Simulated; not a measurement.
# Structure search for RbNa3Te2

Method: DFT PBE, scalar-relativistic, plane waves, PAW. Settings: cutoff 420 eV, Γ-centred meshes spaced at most about 0.3 Å⁻¹, and about 0.25 Å⁻¹ or finer for metals (2π included), Gaussian smearing. No spin polarisation.

Energies over the elements count from the elements' standard structures at the same level, with no fitted energy shifts.

All energies are static (0 K, no zero-point motion). Larger cells and other orderings weren't all tried, so the list isn't exhaustive. These runs have no spin–orbit coupling, which can matter for Te. Kohn–Sham gaps at this level usually fall short of measured ones. The missing spin–orbit coupling can work the other way here. The reference form of Te is held partly by dispersion forces, which this level lacks.

Invented guesses were relaxed alike, and ends that match in structure were merged. ΔE counts from the first row. Coordination counts Te atoms around Na and Rb (those within 1.25 times the shortest such distance or 1.15 times the sum of covalent radii, 1.27 where that leaves under three; the shortest distance is added where it exceeds 1.18 times the sum of covalent radii; a slash parts the counts of unlike sites). The ends were matched against large subsets of the Crystallography Open Database and the Materials Project, so a missing match doesn't prove that a structure is unreported.

```
#            reached from  type and space group  atoms  Å³/atom             coordination  ΔE (meV/atom)  gap on mesh (eV)  in databases                               checks
1   InSn2Te3 type (P-3m1)       P-3m1 (No. 164)      6     34.4             Rb 6, Na 4/6              0              1.69      no match  no imaginary mode on a 2×2×1 q mesh
2  CeAl3Pd2 type (P6/mmm)      P6/mmm (No. 191)      6     37.3    Rb 6 from 4.3 Å, Na 4            185              0.00      no match                                    -
3   Ce2CoSi3 type (P-6m2)       P-6m2 (No. 187)      6     31.5  Rb 6, Na 6/6 from 3.7 Å            338              0.26      no match                                    -
4    Pr2SiRh3 type (R-3m)        R-3m (No. 166)      6     54.5    Rb 6 from 4.4 Å, Na 2            355              1.41      no match                                    -
5     Y2NiRu3 type (R-3m)        R-3m (No. 166)      6     37.8               Rb 6, Na 4            473              0.00      no match                                    -
6             random cell      I4/mmm (No. 139)      6     52.7  Rb 2, Na 2/8 from 4.5 Å            913              0.00      no match                                    -
```

The lowest: Space group P-3m1 (No. 164), trigonal, a = 5.255 Å, c = 8.627 Å. Rb is surrounded by 6 Te at 3.90 Å and 8 Na at 4.22–4.31 Å; around Na on a site of symmetry 3m lie 4 Te at 3.07–3.24 Å, 3 Na at 3.33 Å, 3 Na at 4.09 Å and 3 Rb at 4.22 Å; around Na on a site of symmetry -3m lie 6 Na at 3.33 Å, 6 Te at 3.56 Å and 2 Rb at 4.31 Å; around Te lie 4 Na at 3.07–3.24 Å, 3 Na at 3.56 Å and 3 Rb at 3.90 Å. Its energy over the elements is −0.941 eV/atom. A negative formation energy is needed for stability but isn't enough: competing phases decide. An observed structure of this formula, if there is one, may be missing.

```
Rb Na Te
1.0
     5.25533    0.00000    0.00000
    -2.62766    4.55125    0.00000
     0.00000    0.00000    8.62709
Rb Na Te
1 3 2
Direct
  0.00000 0.00000 0.00000
  0.33333 0.66667 0.34062
  0.66667 0.33333 0.65938
  0.00000 0.00000 0.50000
  0.33333 0.66667 0.71581
  0.66667 0.33333 0.28419
```

The second: Space group P6/mmm (No. 191), hexagonal, a = 7.524 Å, c = 4.565 Å. Rb is surrounded by 6 Te at 4.34 Å, 12 Na at 4.40 Å and 2 Rb at 4.57 Å; around Na lie 4 Te at 3.15 Å, 4 Na at 3.76 Å and 4 Rb at 4.40 Å; Te is surrounded by 6 Na at 3.15 Å, 3 Rb at 4.34 Å and 5 Te at 4.34–4.57 Å. Counting Te atoms around Na and Rb, the first has Rb 6, Na 4/6 and the second has Rb 6 from 4.3 Å, Na 4. Cells relaxed within their symmetry can be saddle points.

```cif
data_structure
_symmetry_space_group_name_H-M 'P6/mmm'
_symmetry_Int_Tables_number 191
_cell_length_a 7.5242
_cell_length_b 7.5242
_cell_length_c 4.5653
_cell_angle_alpha 90.000
_cell_angle_beta 90.000
_cell_angle_gamma 120.000
_cell_volume 223.83
loop_
_atom_site_label
_atom_site_type_symbol
_atom_site_symmetry_multiplicity
_atom_site_Wyckoff_symbol
_atom_site_fract_x
_atom_site_fract_y
_atom_site_fract_z
_atom_site_occupancy
Rb1 Rb 1 a 0.00000 0.00000 0.00000 1
Na1 Na 3 g 0.50000 0.00000 0.50000 1
Te1 Te 2 c 0.66667 0.33333 0.00000 1
```

Some structure types and database cells were kept out of the candidates from the start, so a known form may be missing.
